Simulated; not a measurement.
# Two states of GdNi₅

```
CELL_PARAMETERS angstrom
5.00167 0.00000 0.00000
-2.50084 4.33158 0.00000
0.00000 0.00000 4.05326
ATOMIC_POSITIONS crystal
Ni 0.50000 0.00000 0.50000
Ni 0.50000 0.50000 0.50000
Ni 0.00000 0.50000 0.50000
Ni 0.33330 0.66670 0.00000
Ni 0.66660 0.33330 0.00000
Gd 0.00000 0.00000 0.00000
```

Method: PBE, with U_eff = 2.17 eV on Gd f, U_eff = 3.23 eV on Ni d (all-electron-ortho-atomic projectors); PAW, plane waves to 420 eV, 6×6×6 Γ-centred mesh, fermi-dirac occupations (width 0.0788 eV), atoms fixed.

State A: Ni1 up, Ni2 up, Ni3 up, Gd6 up (collinear spin). State B: Ni1 up, Ni2 up, Ni3 up, Gd6 down (collinear spin).

Question: Compare the two self-consistent states.

Answer: State B is lower by 5.9 meV an atom at zero smearing. So small a gap isn't resolved on this mesh where a state is a metal.

```json
{"state": "A", "free energy (meV/atom)": "6.3", "largest moment in a small sphere (μB)": "6.94", "net moment (μB/cell)": "8.84", "gap on mesh (eV)": "metal", "pressure (GPa)": "-5.1", "largest force (eV/Å)": "0.00"}
{"state": "B", "free energy (meV/atom)": "0.0", "largest moment in a small sphere (μB)": "7.06", "net moment (μB/cell)": "5.27", "gap on mesh (eV)": "metal", "pressure (GPa)": "-5.0", "largest force (eV/Å)": "0.00"}
```

Origin: a known structure type with other elements, at an estimated volume, so it need not be a known compound.

Cost: of two timed runs behind this (inputs of 6 atoms), the shorter needed 2.8 min of wall time and the longer 4.2 min, on one thread (processor not recorded). The program was a development build.
